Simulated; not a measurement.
## Reading a calculation: KCmO₂ (NaFeO2-type structure)

Computed with an electronic-structure code (plane waves, PAW, 420 eV cutoff): PBE+U (U_eff = 4 eV on Cm 5f), scalar-relativistic, collinear spin, Γ-centred 8×8×4 mesh, 0.05 eV Gaussian smearing. The datasets are the program's generated set soft_2.

The structure was built from a prototype; whether the compound forms in it isn't claimed.

The relaxed structure (symmetry read at 0.01 Å). The structure is trigonal, space group R-3m (No. 166). Conventional cell: a = 3.619 Å, b = 3.619 Å, c = 18.942 Å, α = 90.00°, β = 90.00°, γ = 120.00°. K (site symmetry -3m) has 6 O at 2.85 to 2.86 Å as nearest neighbours. Cm (site symmetry -3m) has 6 O at 2.41 to 2.42 Å as nearest neighbours. O (site symmetry 3m) is surrounded by 3 Cm at 2.41 to 2.42 Å. (Neighbours are counted to 15 % beyond the shortest distance.)

**Question.** Should it be a metal or an insulator?

**Answer.** Formal charges K⁺, Cm³⁺, O²⁻ leave Cm³⁺ with an open 5f⁷ shell. A part-filled shell gives a gap only if something splits it: here on each such atom exchange fills one spin channel and leaves the other empty, so the half-filled shell acts almost as a closed one, and the gap is 2.83 eV.

**Question.** What kind of gap is it?

**Answer.** It is direct, 2.83 eV. Within 0.6 eV of the edges the projected states are 77 % O 2p at the top of the valence band and 38 % K 4s at the bottom of the conduction band. The conduction edge mixes several shells, so no single label fits the gap.

**Question.** What moment should the f shell carry?

**Answer.** Hund's first rule gives Cm³⁺ with 7 f electrons 7 unpaired spins, a spin moment of 7 μB; the run has 6.45 μB on Cm (atomic spheres) and 7.12 f electrons on orthogonalised orbitals. The moment is close to the ion's, so in this run the shell is localised and nearly fully polarised.

**Question.** What fixes the bond lengths?

**Answer.** Shannon's ionic radii give a check on the bond lengths: K⁺ with 6 neighbours 1.38 Å + O²⁻ 1.40 Å = 2.78 Å against a computed mean of 2.85 Å; Cm³⁺ with 6 neighbours 0.97 Å + O²⁻ 1.40 Å = 2.37 Å against a computed mean of 2.42 Å. Sums and bonds agree within 3 %, so ion sizes set the bond lengths.

**Question.** How ionic is it?

**Answer.** Bader charges against formal ones: K +0.79 (+1), Cm +1.96 (+3), O −1.37 (−2). The cations give up 69 % of the formal charge; Bader charges stay under formal ones because the anions' density reaches into the cations' basins.

All results together:

```
Volume                                       : 17.91 Å³/atom
Band gap                                     : 2.83 eV
Smallest direct gap                          : 2.83 eV (over both spins)
Magnetic state                               : antiferromagnetic
Site spin moments                            : Cm 6.45, -6.45 μB
Spin moment of the cell                      : 0.00 μB
Bader charges                                : K 0.79; Cm 1.96; O -1.37 e
f electrons (orthogonalised atomic orbitals) : Cm 7.12
```

Scalar-relativistic only: spin–orbit splittings of the heavy atoms' levels are missing. The run wasn't fully tested for a lower electronic state. Site moments are of spin, integrated over atomic spheres.

The run behind this (8 atoms in its input, 2 SCF iterations) needed 4.5 min of wall time on 2 threads of Arm Neoverse V1, with a peak memory of 2.5 GiB. Command: `dft run input.yaml --threads 2 --pin off --max-ram 3072MiB --backend cpu --events-out ev --progress --plain --runs-dir out`. The host was shared, so the time is rough. The program was a development build.
